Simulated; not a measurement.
## SiF7: competing structures

Method: DFT PBE, scalar-relativistic, plane waves, PAW. Settings: cutoff 420 eV, Γ-centred meshes spaced at most about 0.3 Å⁻¹, and about 0.25 Å⁻¹ or finer for metals (2π included), Gaussian smearing. No spin polarisation.

Formation energies are uncorrected and refer to the elements' standard structures at the same level (F₂ as a molecule).

Temperature and zero-point effects are left out. Larger cells and other orderings weren't all tried, so the list isn't exhaustive. No dispersion correction is applied, so the spacing and binding between layers, chains or molecules are poorly described (P23, P-6, Cmmm), and this can change margins and order among such cells. Kohn–Sham gaps at this level usually fall short of measured ones. In P-6, Cmmm an odd number of electrons in the primitive cell allows no gap without spin; a larger cell or a magnetic state could open one. A magnetic state wasn't ruled out in cells without spin, among them P-6, Cmmm.

Invented guesses were relaxed alike, and ends that match in structure were merged. ΔE counts from the first row. Coordination counts F atoms around Si (those within 1.25 times the shortest such distance or 1.15 times the sum of covalent radii, 1.27 where that leaves under three; a plus sign parts nearer from farther groups). The ends were matched against large subsets of the Crystallography Open Database and the Materials Project, so a missing match doesn't prove that a structure is unreported.

```json
{"#": "1", "reached from": "a cell proposed by chemical analogy", "type and space group": "P23 (No. 195)", "atoms": "16", "Å³/atom": "30.0", "coordination": "Si 4", "ΔE (meV/atom)": "0", "gap on mesh (eV)": "3.57", "in databases": "no match"}
{"#": "2", "reached from": "a cell proposed by chemical analogy", "type and space group": "P-6 (No. 174)", "atoms": "8", "Å³/atom": "21.2", "coordination": "Si 5", "ΔE (meV/atom)": "136", "gap on mesh (eV)": "0.00", "in databases": "no match"}
{"#": "3", "reached from": "random cell", "type and space group": "Cmmm (No. 65)", "atoms": "8", "Å³/atom": "19.7", "coordination": "Si 4+2", "ΔE (meV/atom)": "147", "gap on mesh (eV)": "0.00", "in databases": "no match"}
```

The lowest: Space group P23 (No. 195), cubic, a = 7.829 Å. Around Si on its first site lie 4 F at 1.58 Å; Si on its second site is surrounded by 4 F at 1.58 Å; F on a site of symmetry 3 is surrounded by 1 Si at 1.58 Å; around F on a site of symmetry 2 lies 1 F at 1.41 Å; around F on a second site of symmetry 3 lies 1 Si at 1.58 Å. Its energy over the elements is −1.963 eV/atom. A negative formation energy is needed for stability but isn't enough: competing phases decide. An observed structure of this formula, if there is one, may be missing.

```
CELL_PARAMETERS angstrom
7.82928 0.00000 0.00000
0.00000 7.82928 0.00000
0.00000 0.00000 7.82928
ATOMIC_POSITIONS crystal
Si 0.50000 0.50000 0.50000
Si 0.00000 0.00000 0.00000
F 0.38370 0.38370 0.61630
F 0.38370 0.61630 0.38370
F 0.61630 0.61630 0.61630
F 0.61630 0.38370 0.38370
F 0.50000 0.09033 0.00000
F 0.50000 0.90968 0.00000
F 0.00000 0.50000 0.90968
F 0.00000 0.50000 0.09033
F 0.90968 0.00000 0.50000
F 0.09033 0.00000 0.50000
F 0.88375 0.88375 0.11625
F 0.11625 0.88375 0.88375
F 0.88375 0.11625 0.88375
F 0.11625 0.11625 0.11625
```

The second: Space group P-6 (No. 174), hexagonal, a = 5.362 Å, c = 6.817 Å. Around Si lie 5 F at 1.62–1.69 Å; F on a site of symmetry 3 has 1 F at 1.40 Å; around F on a site of symmetry m lies 1 Si at 1.62 Å; F on a second site of symmetry 3 is surrounded by 1 Si at 1.69 Å. Counting F atoms around Si, the first has Si 4 and the second has Si 5. The first and the second both hold F–F pairs. Cells relaxed within their symmetry can be saddle points. Some candidate types were left out of the draw beforehand, so a known form may be missing.
